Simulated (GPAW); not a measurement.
# HfGe (P1) in GPAW: convergence with density grid spacing (A)

Aim: find how far density grid spacing (A) must go before the results for HfGe settle, at RPBE. This setting moves, with any that are tied to it; all else stays.

Program: GPAW 26.7.0. These are calculated values, not measurements. Logs are shortened: lines on timing, memory, paths and dates and some standing lists are left out, and cuts for length are marked. The log counts tension as positive stress, the text compression.

## (1) The cell of the first run

The typed cell holds 2 atoms: a = 3.596 Å, b = 3.596 Å, c = 3.596 Å, α = 90.00°, β = 90.00°, γ = 90.00°.

The cell was built by a generator and needn't be a form met in nature.

The cell isn't the ideal one: atoms moved at random, drawn with an rms of 0.1 Å.

## (2) With density grid spacing (A) 0.24

run.py

```python
from ase import Atoms
from ase.dft.bandgap import bandgap
from ase.io import write
from ase.units import GPa
from gpaw import GPAW, PW

atoms = Atoms(['Hf', 'Ge'],
              cell=[[3.59576931, 0.0, 0.0],
                    [0.0, 3.59576931, 0.0],
                    [0.0, 0.0, 3.59576931]],
              scaled_positions=[[0.002007, 0.017945, 0.018792],
                                [0.51404, 0.49682, 0.474865]],
              pbc=True)

calc = GPAW(mode=PW(600),
            h=0.24,
            xc='RPBE',
            kpts={'size': (5, 5, 5), 'gamma': True},
            occupations={'name': 'fermi-dirac', 'width': 0.05},
            nbands=18,
            convergence={'density': 1e-05, 'energy': 1e-05},
            maxiter=100,
            txt='gpaw.txt')
atoms.calc = calc
energy = atoms.get_potential_energy()
forces = atoms.get_forces()
stress = atoms.get_stress()
calc.write('gs.gpw')
write('result.traj', atoms)
print(f'Energy: {energy:.6f} eV')
print('Forces (eV/A):')
print(forces.round(4))
print('Stress (GPa):', (stress / GPa).round(3))
print('Fermi level:', round(calc.get_fermi_level(), 4), 'eV')
print(f'Gap: {bandgap(calc)[0]:.4f} eV, direct: {bandgap(calc, direct=True)[0]:.4f} eV')
```

Potentials or basis: the program's PAW data sets (release 1.2.1) made for this functional, pw.

The run is started by

```sh
$ OMP_NUM_THREADS=1 python run.py
```

gpaw.txt:

```text
__  _  _
 | _ |_)|_||  |
 |__||  | ||/\| - 26.7.0

Input parameters:
  mode=PW(ecut=600.0),
  convergence={'density': 1e-05, 'energy': 1e-05},
  h=0.24,
  kpts=MonkhorstPack(size=(5, 5, 5), gamma=True),
  maxiter=100,
  nbands=18,
  occupations=Occupations(name='fermi-dirac', width=0.05),
  xc=XC(name='RPBE')

Diagonalizing LCAO Hamiltonian
Converting LCAO to pw mode
   .--------.
  /|        |
 * |        |
 | |   Ge   |
 | .--------.
 |/        /
 Hf-------*

Atoms  # Å, Bohr magnetons
|   | symbol |        x |        y |        z |    initial magnetic moments |
|---|--------|----------|----------|----------|-----------------------------|
| 0 |     Hf | 0.007217 | 0.064526 | 0.067572 | ( 0.0000,  0.0000,  0.0000) |
| 1 |     Ge | 1.848369 | 1.786450 | 1.707505 | ( 0.0000,  0.0000,  0.0000) |

Unit cell  # Å
| periodic |        x |        y |        z |  lengths |    angles |
|----------|----------|----------|----------|----------|-----------|
|      yes | 3.595769 | 0.000000 | 0.000000 | 3.595769 | 90.000000 |
|      yes | 0.000000 | 3.595769 | 0.000000 | 3.595769 | 90.000000 |
|      yes | 0.000000 | 0.000000 | 3.595769 | 3.595769 | 90.000000 |

Number of symmetries: 1
Symmetry operations  # r_c * U_cc + t_c -> r_c
|   | kind |            matrix            |
|---|------|------------------------------|
| 0 |  E   |  1, 0, 0,  0, 1, 0,  0, 0, 1 |

BZ-sampling:
  Number of BZ points: 125
  Number of IBZ points: 63

  Monkhorst-Pack size: [5, 5, 5]
  Monkhorst-Pack shift: [0, 0, 0]

K-points  # in reciprocal-cell coordinates
|     |                                coordinates |     weight |
|-----|--------------------------------------------|------------|
|   0 | (  0.00000000,   0.00000000,   0.00000000) | 0.00800000 |
|   1 | (  0.00000000,   0.00000000,   0.20000000) | 0.01600000 |
|   2 | (  0.00000000,   0.00000000,   0.40000000) | 0.01600000 |
|   3 | (  0.00000000,   0.20000000,  -0.40000000) | 0.01600000 |
|   4 | (  0.00000000,   0.20000000,  -0.20000000) | 0.01600000 |
|   5 | (  0.00000000,   0.20000000,   0.00000000) | 0.01600000 |
|   6 | (  0.00000000,   0.20000000,   0.20000000) | 0.01600000 |
|   7 | (  0.00000000,   0.20000000,   0.40000000) | 0.01600000 |
|   8 | (  0.00000000,   0.40000000,  -0.40000000) | 0.01600000 |
|   9 | (  0.00000000,   0.40000000,  -0.20000000) | 0.01600000 |
| ... |                                            |            |
|  62 | (  0.40000000,   0.40000000,   0.40000000) | 0.01600000 |

Plane wave coefficients: 1562
Cutoff: 600.0 eV

Spin-components: 1 (collinear spins)
Bands:           18
Projectors:      11
Spin-degeneracy: 2
Datatype:        complex128

Parallelization:
  kpt:    1
  domain: 1
  band:   1

Density:
  Valence electrons: 16.0
  Components: 1
  Grid points: [15 15 15]
  Charge: 0.0  # |e|

Potential:
  Grid points: [15 15 15]

species:
  Hf:
    name:    Hafnium
    Z:       72.0
    valence: 12
    core:    60
    charge:  0.0  # [|e|]
    compensation charges:
      type: gauss
      rc: 0.41  # [Å]
      lmax: 2
    cutoffs:
      filter: 2.36  # [Å]
      core: 4.02  # [Å]
    projectors
    | kind |    occ | energy [eV] | rcut [Å] |
    |------|--------|-------------|----------|
    |   5s |  2.000 |     -66.835 |    1.397 |
    |   6s |  2.000 |      -5.043 |    1.397 |
    |   5p |  6.000 |     -35.601 |    1.307 |
    |   6p |  0.000 |      -1.407 |    1.307 |
    |   5d |  2.000 |      -2.651 |    1.334 |
    |    d |        |      24.560 |    1.334 |

    Using partial waves for Hf as LCAO basis

  Ge:
    name:    Germanium
    Z:       32.0
    valence: 4
    core:    28
    charge:  0.0  # [|e|]
    compensation charges:
      type: gauss
      rc: 0.32  # [Å]
      lmax: 2
    cutoffs:
      filter: 1.77  # [Å]
      core: 3.42  # [Å]
    projectors
    | kind |    occ | energy [eV] | rcut [Å] |
    |------|--------|-------------|----------|
    |   4s |  2.000 |     -11.662 |    1.005 |
    |   4p |  2.000 |      -3.859 |    1.005 |
    |    s |        |      15.549 |    1.005 |
    |    p |        |      23.352 |    1.005 |
    |    d |        |       0.000 |    1.005 |

    Using partial waves for Ge as LCAO basis

Reference energy: -467002.632639  # eV

eigensolver:
  PPCG
  Converge bands: occupied
  niter=2

density mixing:
  MSR1-Mixer
  Pratt-step length: 0.05
  Maximum mixing coefficient: 0.75
  Old densities: 10
  SVD Regularization: 0.005
  Good broyden scale: 1.0
  Trust region scale: 1.0
  Backstep threshold: 4.0
  History deletion threshold: 6.0
  Fourier metric: weight=20.0, sigma=0.015

occupation numbers:
  Fermi-Dirac:
    width: 0.0500  # eV

poisson solver:
  ecut: 4800.0  # eV

xc functional:
  name: RPBE with 2 nearest neighbor stencil

convergence criteria:
- Maximum integral of absolute [dens]ity change: 1e-05 electrons / valence electron
- Maximum [total energy] change in last 3 cyles: 1e-05 eV / valence electron
- Maximum integral of absolute [eigenst]ate change: 4e-08 eV^2 / valence electron
maximum number of iterations: 100

SCF iterations
|iter     | |      energy | eigst |  dens |
|---------|-|-------------|-------|-------|
|iter:   1| |  -11.641147 | -0.48 |       |
|iter:   2| |  -11.559608 | -2.79 | -1.10 |
|iter:   3| |  -11.348627 | -1.77 | -1.15 |
|iter:   4| |  -11.349958 | -2.91 | -1.66 |
|iter:   5| |  -11.352473 | -3.32 | -2.02 |
|iter:   6| |  -11.352537 | -4.68 | -2.73 |
|iter:   7| |  -11.352536c| -6.34 | -3.64 |
|iter:   8| |  -11.352536c| -7.03 | -4.08 |
|iter:   9| |  -11.352536c| -8.64c| -5.34c|

Converged in 9 steps
Energy contributions relative to reference atoms: (reference = -467002.632639)

Energy contributions:
  Kinetic:          -6.476754
  Coulomb:           4.371449
  Zero:             -0.497728
  External:          0.000000
  Xc:               -8.737176
  Entropy:          -0.024654
  Spinorbit:         0.000000
  ----------------------------
  Free energy:     -11.364863
  Extrapolated:    -11.352536

dipole moment: (-12.919427, -12.117955, -12.106673)  # |e|*Ang

Fermi level: 7.870
Eigenvalues  # (at kpt = [0.000, 0.000, 0.000])
| band index |      eig [eV] | occ [0-2] |
|------------|---------------|-----------|
|          0 |       -54.962 |     2.000 |
|          1 |       -23.654 |     2.000 |
|          2 |       -23.647 |     2.000 |
|          3 |       -23.646 |     2.000 |
|          4 |        -2.460 |     2.000 |
|          5 |         6.674 |     2.000 |
|          6 |         6.742 |     2.000 |
|          7 |         9.185 |     0.000 |
|          8 |         9.241 |     0.000 |
|          9 |         9.437 |     0.000 |
|         10 |        10.616 |     0.000 |
|         11 |        10.688 |     0.000 |
|         12 |        10.700 |     0.000 |
|         13 |        10.711 |     0.000 |
|         14 |        17.579 |     0.000 |
|        ... |               |           |
|         17 |        21.981 |     0.000 |

No gap
No difference between direct/indirect transitions

Forces  # eV/Ang
|        x |        y |        z |
|----------|----------|----------|
|  0.03307 | -0.05701 | -0.11549 |  # Hf   0
| -0.03301 |  0.05677 |  0.11520 |  # Ge   1

Stress tensor  # eV/Ang^3
|         x |         y |         z |
|-----------|-----------|-----------|
|  0.081605 | -0.000086 |  0.000055 |
| -0.000086 |  0.082317 | -0.000176 |
|  0.000055 | -0.000176 |  0.084001 |

# Writing to gs.gpw (mode='')
```

Run time: 17 s. Hardware: 1 thread of Arm Neoverse V1, shared host; peak memory 0.18 GiB.

Results:

```yaml
Free_energy: -11.3649 eV
Pressure: -13.2 GPa
Largest_force: 0.133 eV/Å
Band_gap_on_the_k_mesh: none (metal or under the smearing width)
```

## (3) With density grid spacing (A) 0.2

Changes to run.py since step 2:

```diff
@@ -15,3 +15,3 @@
 calc = GPAW(mode=PW(600),
-            h=0.24,
+            h=0.2,
             xc='RPBE',
```

Potentials or basis: the program's PAW data sets (release 1.2.1) made for this functional, pw.

The run is started by

```sh
$ OMP_NUM_THREADS=1 python run.py
```

It took 23 s on 1 thread of Arm Neoverse V1, shared host; peak memory 0.18 GiB.

Results:

- Free energy: -11.3653 eV
- Pressure: -13.3 GPa
- Largest force: 0.132 eV/Å
- Band gap on the k mesh: none (metal or under the smearing width)

## (4) With density grid spacing (A) 0.17

Changes to run.py since step 3:

```diff
@@ -15,3 +15,3 @@
 calc = GPAW(mode=PW(600),
-            h=0.2,
+            h=0.17,
             xc='RPBE',
```

The run is started by

```sh
$ OMP_NUM_THREADS=1 python run.py
```

Wall time 35 s (1 thread of Arm Neoverse V1, shared host); peak memory 0.19 GiB.

Results:

```yaml
Free_energy: -11.3654 eV
Pressure: -13.3 GPa
Largest_force: 0.132 eV/Å
Band_gap_on_the_k_mesh: none (metal or under the smearing width)
```

## (5) With density grid spacing (A) 0.15

Changes to run.py since step 4:

```diff
@@ -15,3 +15,3 @@
 calc = GPAW(mode=PW(600),
-            h=0.17,
+            h=0.15,
             xc='RPBE',
```

The run is started by

```sh
$ OMP_NUM_THREADS=1 python run.py
```

Run time: 34 s. Hardware: 1 thread of Arm Neoverse V1, shared host; peak memory 0.19 GiB.

Results (log left out):

```
Free energy            : -11.3654 eV
Pressure               : -13.3 GPa
Largest force          : 0.132 eV/Å
Band gap on the k mesh : none (metal or under the smearing width)
```

## (6) With density grid spacing (A) 0.13

Changes to run.py since step 5:

```diff
@@ -15,3 +15,3 @@
 calc = GPAW(mode=PW(600),
-            h=0.15,
+            h=0.13,
             xc='RPBE',
```

Potentials or basis: the program's PAW data sets (release 1.2.1) made for this functional, pw.

The run is started by

```sh
$ OMP_NUM_THREADS=1 python run.py
```

It took 50 s on 1 thread of Arm Neoverse V1, shared host; peak memory 0.2 GiB.

The run converged. Its results:

```
Free energy            : -11.3654 eV
Pressure               : -13.3 GPa
Largest force          : 0.132 eV/Å
Band gap on the k mesh : none (metal or under the smearing width)
```

## (7) With density grid spacing (A) 0.11

Changes to run.py since step 6:

```diff
@@ -15,3 +15,3 @@
 calc = GPAW(mode=PW(600),
-            h=0.13,
+            h=0.11,
             xc='RPBE',
```

The run is started by

```sh
$ OMP_NUM_THREADS=1 python run.py
```

It took 96 s on 1 thread of Arm Neoverse V1, shared host; peak memory 0.23 GiB.

Results (log left out):

```yaml
Free_energy: -11.3654 eV
Pressure: -13.3 GPa
Largest_force: 0.132 eV/Å
Band_gap_on_the_k_mesh: none (metal or under the smearing width)
```

## (8) With density grid spacing (A) 0.09

Changes to run.py since step 7:

```diff
@@ -15,3 +15,3 @@
 calc = GPAW(mode=PW(600),
-            h=0.11,
+            h=0.09,
             xc='RPBE',
```

The run is started by

```sh
$ OMP_NUM_THREADS=1 python run.py
```

It took 2 min on 1 thread of Arm Neoverse V1, shared host; peak memory 0.27 GiB.

Results (log left out):

| Quantity | Value |
| --- | --- |
| Free energy | -11.3654 eV |
| Pressure | -13.3 GPa |
| Largest force | 0.132 eV/Å |
| Band gap on the k mesh | none (metal or under the smearing width) |

## (9) Result

| density grid spacing (A) | energy less the tightest run, at zero smearing (meV/atom) | SCF cycles | CPU time (s) | peak memory (GiB) |
| --- | --- | --- | --- | --- |
| 0.24 | 0.25 | 9 | 17 | 0.18 |
| 0.2 | 0.05 | 9 | 23 | 0.18 |
| 0.17 | -0.01 | 9 | 35 | 0.19 |
| 0.15 | -0.01 | 9 | 34 | 0.19 |
| 0.13 | 0.00 | 9 | 50 | 0.2 |
| 0.11 | 0.00 | 9 | 96 | 0.23 |
| 0.09 | 0.00 | 9 | 120 | 0.27 |

Against the tightest run, the energy stays within 1 meV/atom from 0.24 on. The tightest run that finished is the yardstick and may itself not be fully converged.
